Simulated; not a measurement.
These are results of DFT PBE, scalar-relativistic, plane waves, PAW, not measurements. Settings: cutoff 420 eV, Γ-centred meshes spaced at most about 0.3 Å⁻¹, and about 0.25 Å⁻¹ or finer for metals (2π included), Gaussian smearing. Spin is collinear in cells that carry moments; the others ran without spin or lost their moments.

These are static total energies at zero pressure. Both are relaxed sheets, periodic along a and b.

Two relaxed structures of Pd:

A. (no moments)

```
CELL_PARAMETERS angstrom
3.70731 -2.14041 0.00000
0.00000 4.28083 0.00000
0.00000 0.00000 23.80000
ATOMIC_POSITIONS crystal
Pd 0.66667 0.33333 0.29412
Pd 0.33333 0.66667 0.29412
```

B. (parallel moments up to 0.3 μB)

```
CELL_PARAMETERS angstrom
2.53826 0.00000 0.00000
0.00000 2.53815 0.00000
0.00000 0.00000 23.80000
ATOMIC_POSITIONS crystal
Pd 0.50000 0.00000 0.29412
```

Question: Which form is favoured at zero pressure, and by what margin per atom?

Answer: B is lower, by 0.39 eV/atom. A has layer group p6/mmm (No. 80), 7.9 Å²/atom and no gap on its mesh; B has layer group p4/mmm (No. 61), 6.4 Å²/atom and no gap. Counting all near atoms (those within 1.25 times the shortest distance at each site), A has Pd 3 and B has Pd 4. Their magnetic states differ too, which can make part of the margin. Both come from invented guesses.

The magnetic state reached may not be the lowest. Cells relaxed within their symmetry can be saddle points. Some candidate types were left out of the draw beforehand, so a known form may be missing.
